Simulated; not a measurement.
# WC (Cmmm): notebook

One crystal, WC, is run at these levels: PBE; tasks: single point.

Everything below comes from runs of the program. Logs are shortened: lines on timing, memory, paths and dates and some standing lists are left out, and cuts for length are marked.

### 1 Starting point

The structure is orthorhombic, space group Cmmm (No. 65). The conventional cell has a = 3.281 Å, b = 4.236 Å, c = 4.309 Å, α = 90.00°, β = 90.00°, γ = 90.00°. Around W (site symmetry mmm) lie 4 W at 2.68 Å and 8 C at 2.71 to 3.02 Å. C (site symmetry mmm) is surrounded by 4 C at 2.68 Å and 8 W at 2.71 to 3.02 Å.

The cell was built by a generator and needn't be a form met in nature.

### 2 Single point, PBE

File input.yaml:

```yaml
crystal:
  lattice:
    - [1.64034611, -2.1180379, 0.0]
    - [1.64034611, 2.1180379, 0.0]
    - [0.0, 0.0, 4.3094211]
  atoms:
    - { symbol: W, position: [0.5, 0.5, 0.5] }
    - { symbol: C, position: [0.0, 0.0, 0.0] }
hamiltonian:
  xc: pbe
  pseudopotentials: { kind: paw }
kpoints:
  mp_grid: { grid: [10, 10, 6] }
scf:
  occupations: { method: gaussian, width: 0.022 }
output:
  forces: true
  stress: true
  eigenvalues: true
```

Potentials or basis: built-in PAW.

Started as:

```
dft run input.yaml --threads 2 --pin off --max-ram 5632MiB --backend cpu --events-out ev --progress --plain --runs-dir out
```

Log:

```text
Warning: RAYON_NUM_THREADS=2 ignored (pool sized by the plan → 2); use --threads N
Engine: dft, aarch64-unknown-linux-gnu
Pseudopotentials: kind: paw
Pseudopotential: W, paw, valence charge 14, recommended cutoff 420 eV (normal), W.paw
Pseudopotential: C, paw, valence charge 4, recommended cutoff 420 eV (normal), C.paw
Functional definition: PBE
  parameter kappa = 0.804
  parameter beta = 0.06672455060314922
  exchange = pbe_x(kappa = kappa, mu = beta*pi^2/3)
  correlation = pbe_c(beta = beta)
Crystal: 2 atoms, lattice volume = 29.945 Å³
Basis set: ecut = 420 eV, 577 PW (Γ), exchange–correlation on 36×36×60 points (8 copies of the dense FFT grid, shifted against one another)
Bands: 13, of which v1, the nominal top of the filled ones, is band 9 counted from 1 (8 counted from 0)
Symmetry: 8 space group operations
Space group: Cmmm (ITA 65), of the structure as read, at distance tolerance 3.1e-5 Å
k-points: 124 of 600
Non-local potential: W, projectors of the file, l = 0: 3, l = 1: 2, l = 2: 2, l = 3: 1
Non-local potential: C, projectors of the file, l = 0: 2, l = 1: 2, l = 2: 1
PAW form: soft (Blöchl's): semilocal exchange-correlation on the pseudo side does not see the compensation charge
PAW one-centre angular grid: W, 590 points (default); XC on 64 Gauss nodes
PAW one-centre angular grid: C, 110 points (default); XC on 64 Gauss nodes
Initial density: superposition of atomic densities (neutral atoms: chi_scale 0, normalization atom), corrected by the library's trained network
Initial wavefunctions: pseudopotential atomic-orbital guess
Functional: x = pbe(κ = 0.804, μ = 0.2195149727645171), c = pbe(β = 0.06672455060314922)
SCF iter   1: F=—  HF=-10630.275944 eV  |F-HF|=—  |Δ(HF+E_count)|=         —  Δρ=8.09e-3  dr2=1.50e-2  ethr=1.77e-3  ⟨swp⟩=5.9  Hψ=7982  notcnv=0
preconditioner: auto → none  [insulator: Δε(μ)=0.035 eV  Ē_g=6.205 eV  σ=0.022 eV  W_gap=0.67  n_scr=6 (ndim 8)  ℏωp=21.5 eV  f_vac=0.000  D(μ)=1.31/eV (n_scr^D=6)  ε∞_Penn≈13.0]
SCF iter   2: F=—  HF=-10630.274936 eV  |F-HF|=—  |Δ(HF+E_count)|=   1.01e-3  Δρ=3.36e-3  dr2=1.95e-3  ethr=8.34e-5  ⟨swp⟩=2.0  Hψ=2953  notcnv=0  defer=19
SCF iter   3: F=—  HF=-10630.275074 eV  |F-HF|=—  |Δ(HF+E_count)|=   1.37e-4  Δρ=5.37e-4  dr2=2.62e-5  ethr=1.08e-5  ⟨swp⟩=1.5  Hψ=1728  notcnv=0  defer=25
SCF iter   4: F=—  HF=-10630.275104 eV  |F-HF|=—  |Δ(HF+E_count)|=   3.08e-5  Δρ=7.45e-5  dr2=8.83e-7  ethr=1.46e-7  ⟨swp⟩=2.3  Hψ=2256  notcnv=0  defer=25
iter 5 did not close the SCF: its close was put off for the readings that it lacked (scf_convergence_deferred on its scf_iter line)
SCF iter   5: F=-10630.275105 eV  HF=-10630.275105 eV  |F-HF|=8.39e-9  |Δ(HF+E_count)|=   4.79e-7  Δρ=1.11e-5  dr2=1.70e-8  ethr=4.91e-9  ⟨swp⟩=2.5  Hψ=2451  notcnv=0  defer=25
SCF iter   6: F=-10630.275105 eV  HF=-10630.275105 eV  |F-HF|=2.09e-10  |Δ(HF+E_count)|=   1.33e-8  Δρ=2.24e-6  dr2=6.27e-10  ethr=9.46e-11  ⟨swp⟩=2.7  Hψ=5912  notcnv=0
SCF 1 converged in 6 iterations: F = -10630.275105 eV  dr2 = 6.27e-10
SCF converged after 6 iterations
Free energy (F): -10630.275105 eV
Harris-Foulkes:  -10630.275105 eV  (|F-HF|=2.09e-10)
Internal energy: -10630.274658 eV  (E = F + TS)
E sigma→0 (E₀):  -10630.274881 eV
Entropy (-TS):   -0.000447 eV (-0.223 meV/atom)
Fermi energy:    13.712033 eV
--- Per-component energies (eV) ---
  E_band       = -178.184092
  E_kinetic    = 517.332976
  E_local      = -1022.232023  (includes V_loc(G=0)·N_el)
  E_nonlocal   = 29.429430
  E_hartree    = 357.749948
  E_xc         = -308.077811
  E_vxc        = -289.173724  (∫ρ·V_xc dr)
  E_paw        = -8659.636979  (= ΣΔE_a)
  E_vpaw       = -129.039930  (= ΣTr[D̂ρ^β])
  E_aug_tail   = -0.000072  (compensation charges beyond the density's cutoff)
  E_ewald      = -1544.840126
  E_smearing   = -0.000447  (= −TS)
  E_closure    = 0.000000  (closes the sum)
  Σ components = -10630.275105   (vs F -10630.275105, Δ=0.00e0)
--- Forces (eV/Å), atoms counted from 1 ---
  atom   1  W      0.00000000     0.00000000     0.00000000
  atom   2  C     -0.00000000     0.00000000     0.00000000
  max |Σ_I F_I| component: 9.86e-32 eV/Å
--- Stress (GPa, compression-positive) ---
      -35.198363       0.000000       0.000000
        0.000000      -2.276289       0.000000
        0.000000       0.000000     -58.890977
  P = ⅓ Tr σ = -32.1219 GPa (-321.219 kbar)
--- Band table (eV; the first three rows and the last of 124) ---
  k-point 0: bands = ["-61.0138", "-25.3582", "-24.7077", "-24.4468", "1.4144", "8.1165", "10.2910", "10.4964", "15.5187", "15.7712", "15.8088", "16.3622", "16.4155"]
  k-point 1: bands = ["-61.0138", "-25.3600", "-24.7077", "-24.4468", "1.6016", "7.4689", "10.2974", "10.7032", "14.7122", "16.0931", "16.1586", "16.7450", "16.7919"]
  k-point 2: bands = ["-61.0138", "-25.3636", "-24.7075", "-24.4467", "2.0609", "6.3411", "10.3102", "10.9428", "14.1130", "15.8350", "16.2711", "17.2520", "17.7067"]
  k-point 123: bands = ["-60.8622", "-25.6585", "-25.3402", "-25.1337", "6.3355", "8.0188", "8.6881", "10.8290", "13.9171", "14.7734", "16.3521", "17.3285", "17.8713"]
```

It took 1.1 s on 2 threads of Arm Neoverse V2, shared host; peak memory 0.32 GiB.

Results:

```yaml
Free_energy: -10630.2751 eV
Pressure: -32.1 GPa
Band_gap_on_the_k_mesh: none (metal or under the smearing width)
```

Caveat: the pressure on the cell as given is tens of GPa. Spin-orbit coupling is left out, which matters for the levels of W.

### 3 Single point, PBE

Edit input.yaml of step 2 so:

```diff
@@ -14,3 +14,3 @@
 scf:
-  occupations: { method: gaussian, width: 0.022 }
+  occupations: { method: gaussian, width: 0.023 }
 output:
```

Potentials or basis: built-in PAW.

Started as:

```
dft run input.yaml --threads 2 --pin off --max-ram 5632MiB --backend cpu --events-out ev --progress --plain --runs-dir out
```

Wall time 1.1 s (2 threads of Arm Neoverse V2, shared host); peak memory 0.32 GiB.

Results (log left out):

- Free energy: -10630.2751 eV
- Pressure: -32.1 GPa
- Band gap on the k mesh: none (metal or under the smearing width)

Stress tensor (GPa, compression positive):
```
-35.20   0.00   0.00
  0.00  -2.28   0.00
  0.00   0.00 -58.89
```

Levels at points of the mesh, in eV from the Fermi level:
```
              k point  band 7  band 8  band 9  band 10  band 11  band 12
   (0.00, 0.00, 0.00)   -3.42   -3.22    1.81     2.06     2.10     2.65
  (0.00, 0.00, -0.50)   -3.40   -2.68    0.19     2.03     2.58     3.66
  (0.00, -0.50, 0.00)   -4.82   -3.71    1.84     1.87     2.58     3.50
 (0.00, -0.50, -0.50)   -3.94   -2.49   -0.69     0.21     2.20     2.35
 (-0.50, -0.50, 0.00)   -3.31   -2.62   -0.90    -0.75    -0.20     0.99
(-0.50, -0.50, -0.50)   -5.02   -2.88    0.21     1.06     2.64     3.62
```

Caveat: the pressure on the cell as given is tens of GPa. The run has no spin-orbit coupling, so splittings on W are missing.

### 4 Single point, PBE

Edit input.yaml of step 3 so:

```diff
@@ -14,3 +14,3 @@
 scf:
-  occupations: { method: gaussian, width: 0.023 }
+  occupations: { method: gaussian, width: 0.024 }
 output:
@@ -19 +19,5 @@
   eigenvalues: true
+  write_density: true
+  write_potential: true
+  elf: true
+  volumetric_format: npy
```

Potentials or basis: built-in PAW.

Started as:

```
dft run input.yaml --threads 2 --pin off --max-ram 5632MiB --backend cpu --events-out ev --progress --plain --runs-dir out
```

Log:

```text
Warning: RAYON_NUM_THREADS=2 ignored (pool sized by the plan → 2); use --threads N
[... 9 set-up lines as earlier in the session ...]
Crystal: 2 atoms, lattice volume = 29.945 Å³
Basis set: ecut = 420 eV, 577 PW (Γ), exchange–correlation on 36×36×60 points (8 copies of the dense FFT grid, shifted against one another)
Bands: 13, of which v1, the nominal top of the filled ones, is band 9 counted from 1 (8 counted from 0)
[... 2 set-up lines as earlier in the session ...]
k-points: 124 of 600
[... 8 set-up lines as earlier in the session ...]
SCF iter   1: F=—  HF=-10630.275975 eV  |F-HF|=—  |Δ(HF+E_count)|=         —  Δρ=8.09e-3  dr2=1.50e-2  ethr=1.77e-3  ⟨swp⟩=5.9  Hψ=7970  notcnv=0
preconditioner: auto → none  [insulator: Δε(μ)=0.035 eV  Ē_g=6.205 eV  σ=0.024 eV  W_gap=0.64  n_scr=6 (ndim 8)  ℏωp=21.5 eV  f_vac=0.000  D(μ)=1.37/eV (n_scr^D=14)  ε∞_Penn≈13.0]
SCF iter   2: F=—  HF=-10630.274982 eV  |F-HF|=—  |Δ(HF+E_count)|=   9.93e-4  Δρ=3.36e-3  dr2=1.97e-3  ethr=8.32e-5  ⟨swp⟩=2.0  Hψ=2952  notcnv=0  defer=19
SCF iter   3: F=—  HF=-10630.275117 eV  |F-HF|=—  |Δ(HF+E_count)|=   1.35e-4  Δρ=5.36e-4  dr2=2.63e-5  ethr=1.10e-5  ⟨swp⟩=1.4  Hψ=1712  notcnv=0  defer=24
SCF iter   4: F=—  HF=-10630.275147 eV  |F-HF|=—  |Δ(HF+E_count)|=   3.04e-5  Δρ=7.81e-5  dr2=9.23e-7  ethr=1.46e-7  ⟨swp⟩=2.3  Hψ=2274  notcnv=0  defer=24
iter 5 did not close the SCF: its close was put off for the readings that it lacked (scf_convergence_deferred on its scf_iter line)
SCF iter   5: F=-10630.275148 eV  HF=-10630.275148 eV  |F-HF|=9.12e-9  |Δ(HF+E_count)|=   5.49e-7  Δρ=1.13e-5  dr2=1.76e-8  ethr=5.13e-9  ⟨swp⟩=2.6  Hψ=2463  notcnv=0  defer=24
SCF iter   6: F=-10630.275148 eV  HF=-10630.275148 eV  |F-HF|=2.04e-10  |Δ(HF+E_count)|=   1.41e-8  Δρ=2.24e-6  dr2=6.25e-10  ethr=9.76e-11  ⟨swp⟩=6.1  Hψ=9130  notcnv=0
SCF 1 converged in 6 iterations: F = -10630.275148 eV  dr2 = 6.25e-10
SCF converged after 6 iterations
Free energy (F): -10630.275148 eV
Harris-Foulkes:  -10630.275148 eV  (|F-HF|=2.04e-10)
Internal energy: -10630.274611 eV  (E = F + TS)
E sigma→0 (E₀):  -10630.274879 eV
Entropy (-TS):   -0.000537 eV (-0.269 meV/atom)
Fermi energy:    13.711322 eV
--- Per-component energies (eV) ---
  E_band       = -178.183056
  E_kinetic    = 517.334756
  E_local      = -1022.234327  (includes V_loc(G=0)·N_el)
  E_nonlocal   = 29.428994
  E_hartree    = 357.751128
  E_xc         = -308.077443
  E_vxc        = -289.173284  (∫ρ·V_xc dr)
  E_paw        = -8659.637519  (= ΣΔE_a)
  E_vpaw       = -129.040755  (= ΣTr[D̂ρ^β])
  E_aug_tail   = -0.000072  (compensation charges beyond the density's cutoff)
  E_ewald      = -1544.840126
  E_smearing   = -0.000537  (= −TS)
  E_closure    = 0.000000  (closes the sum)
  Σ components = -10630.275148   (vs F -10630.275148, Δ=0.00e0)
--- Forces (eV/Å), atoms counted from 1 ---
  atom   1  W     -0.00000000     0.00000000     0.00000000
  atom   2  C      0.00000000     0.00000000     0.00000000
  max |Σ_I F_I| component: 6.31e-30 eV/Å
--- Stress (GPa, compression-positive) ---
      -35.206597       0.000000       0.000000
        0.000000      -2.287544       0.000000
        0.000000       0.000000     -58.896680
  P = ⅓ Tr σ = -32.1303 GPa (-321.303 kbar)
--- Band table (eV; the first three rows and the last of 124) ---
  k-point 0: bands = ["-61.0137", "-25.3579", "-24.7076", "-24.4468", "1.4144", "8.1164", "10.2909", "10.4965", "15.5188", "15.7712", "15.8089", "16.3623", "16.4155"]
  k-point 1: bands = ["-61.0136", "-25.3598", "-24.7076", "-24.4468", "1.6016", "7.4688", "10.2973", "10.7033", "14.7123", "16.0931", "16.1586", "16.7451", "16.7920"]
  k-point 2: bands = ["-61.0136", "-25.3634", "-24.7074", "-24.4467", "2.0609", "6.3410", "10.3101", "10.9429", "14.1131", "15.8350", "16.2711", "17.2520", "17.7068"]
  k-point 123: bands = ["-60.8621", "-25.6585", "-25.3401", "-25.1335", "6.3355", "8.0187", "8.6881", "10.8291", "13.9172", "14.7734", "16.3521", "17.3285", "17.8713"]
```

v_z.tsv:

```text
# z_ang	v_es[eV]	v_tot[eV]
# format = dft-planar-average/11
# xc	pbe
# density_cutoff_ev	1680
# datasets	W=:simpson_from_first_knot:soft	C=:simpson_from_first_knot:soft
# lattice	1.640346110	-2.118037900	0.000000000
# lattice	1.640346110	2.118037900	0.000000000
# lattice	0.000000000	0.000000000	4.309421100
# sites	2
# site	74	1.640346110	0.000000000	2.154710550
# site	6	0.000000000	0.000000000	0.000000000
0.000000	4.834618e0	-6.619758e0
0.143647	5.718473e0	-5.640754e0
0.287295	7.969585e0	-3.131784e0
0.430942	1.074235e1	-1.134557e-2
0.574589	1.311284e1	2.754563e0
0.718237	1.427157e1	4.297385e0
[... 22 lines left out ...]
4.022126	7.969585e0	-3.131784e0
4.165774	5.718473e0	-5.640754e0
```

Wall time 1.5 s (2 threads of Arm Neoverse V2, shared host); peak memory 0.32 GiB.

What came out:

* Free energy: -10630.2751 eV
* Pressure: -32.1 GPa
* Band gap on the k mesh: none (metal or under the smearing width)

Caveat: the pressure on the cell as given is tens of GPa. The run has no spin-orbit coupling, so splittings on W are missing.

### 5 Summary

```tsv
smearing	gap on the mesh (eV)	pressure (GPa)
gaussian 0.022 eV	none	-32.1
gaussian 0.023 eV	none	-32.1
gaussian 0.024 eV	none	-32.1
```

Alike in all rows: task single point; level PBE; potentials or basis built-in PAW; no spin polarisation; cell as given; k mesh 10 × 10 × 6; cutoff (eV) 420.

Every run on the cell as given and a fine mesh finds a metal.

Caveats: the pressure on the cell as given is tens of GPa.

Total energies depend on the potentials used, so only differences within one code and one set of settings carry meaning.
